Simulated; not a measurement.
A trial form of Ga4SnS3

Level of theory: DFT PBE, scalar-relativistic, plane waves, PAW. Cutoff 420 eV, Gaussian smearing, Γ-centred meshes. Cell and atoms relax first on a coarse mesh, the cell is then made exact in the group found at 0.06 to 0.08 Å, and last on a converged mesh; the steps can't lower the symmetry of their start. No spin polarisation.

The guess for Ga4SnS3 was proposed by analogy with related compounds (P-3m1, No. 164). Its size is a guess.

```xyz
16
Lattice="3.6500 0.0000 0.0000 -1.8250 3.1610 0.0000 0.0000 0.0000 30.0000" Properties=species:S:1:pos:R:3 pbc="T T T"
Ga    0.0000    0.0000   28.7700
Ga    0.0000    0.0000    1.2300
Ga    1.8250    1.0537    8.7600
Ga    1.8250    1.0537    6.3000
Ga    1.8250    1.0537   11.6400
Ga    0.0000    2.1073   21.2400
Ga    0.0000    2.1073   23.7000
Ga    0.0000    2.1073   18.3600
Sn    0.0000    2.1073   13.8510
Sn    1.8250    1.0537   16.1490
S     1.8250    1.0537   27.6900
S     0.0000    2.1073    2.3100
S     0.0000    0.0000    9.8400
S     0.0000    0.0000    5.1900
S     0.0000    0.0000   20.1600
S     0.0000    0.0000   24.8100
```

Energies over the elements count from the elements' standard structures at the same level, with no fitted energy shifts. The references include grey tin.

Task: Which structure results?

Result: The symmetry stays P-3m1 (No. 164). The volume per atom grows by 18.6 %, from 21.6 to 25.7 Å³. The shortest distance goes from 2.37 Å (Ga–S) to 2.34 Å (Ga–S). The ratio c/a of the conventional cell changes by a factor of 1.26. Conventional cell: a = 3.582 Å, c = 36.958 Å. Ga on its first site is surrounded by 3 S at 2.34 Å and 1 Ga at 2.47 Å; Ga on its second site has 3 S at 2.35 Å and 1 Ga at 2.47 Å; around Ga on its third site lie 3 S at 2.34 Å and 1 Ga at 2.47 Å; Sn has 3 Ga at 3.14 Å, 3 Sn at 3.30 Å and 6 Sn at 3.58 Å; S on its first site is surrounded by 3 Ga at 2.34 Å; 3 more sites not described.

```
CELL_PARAMETERS angstrom
3.58177 0.00000 0.00000
-1.79089 3.10191 0.00000
0.00000 0.00000 36.95832
ATOMIC_POSITIONS crystal
Ga 0.00000 0.00000 0.96664
Ga 0.00000 0.00000 0.03336
Ga 0.66667 0.33333 0.27255
Ga 0.66667 0.33333 0.20573
Ga 0.66667 0.33333 0.40128
Ga 0.33333 0.66667 0.72745
Ga 0.33333 0.66667 0.79427
Ga 0.33333 0.66667 0.59872
Sn 0.33333 0.66667 0.46514
Sn 0.66667 0.33333 0.53486
S 0.66667 0.33333 0.93672
S 0.33333 0.66667 0.06328
S 0.00000 0.00000 0.30260
S 0.00000 0.00000 0.17582
S 0.00000 0.00000 0.69740
S 0.00000 0.00000 0.82418
```

Task: How does it come out in energy, and is it a metal?

Result:

| Item | Value |
| --- | --- |
| Energy over the elements | −0.41 eV/atom |
| Gap on the 12×12×1 mesh of the 16-atom cell | 0 eV (a metal) |

Whether it is stable depends on the other phases of the system, which aren't compared here.

The last run used Gaussian smearing of 0.10 eV. Weakly bound directions are ill-defined at this level, which has no dispersion term. The reference form of S is held partly by dispersion forces, which this level lacks. A later test with randomly moved atoms ended 12 meV/atom lower on a coarse mesh, in Cm at a loose tolerance, which is no clear verdict on its stability.

Of two of the runs behind this (PBE cell relaxation; inputs of 16 atoms), the shorter needed 46 s of wall time and the longer 2.8 min, on one thread of AMD EPYC 9R45 (Zen 5). Launch command: `dft run input.yaml --threads 1 --pin off --max-ram 2560MiB --backend cpu --events-out ev --progress --plain --runs-dir out`. The hosts were shared with other jobs. The program was a development build.
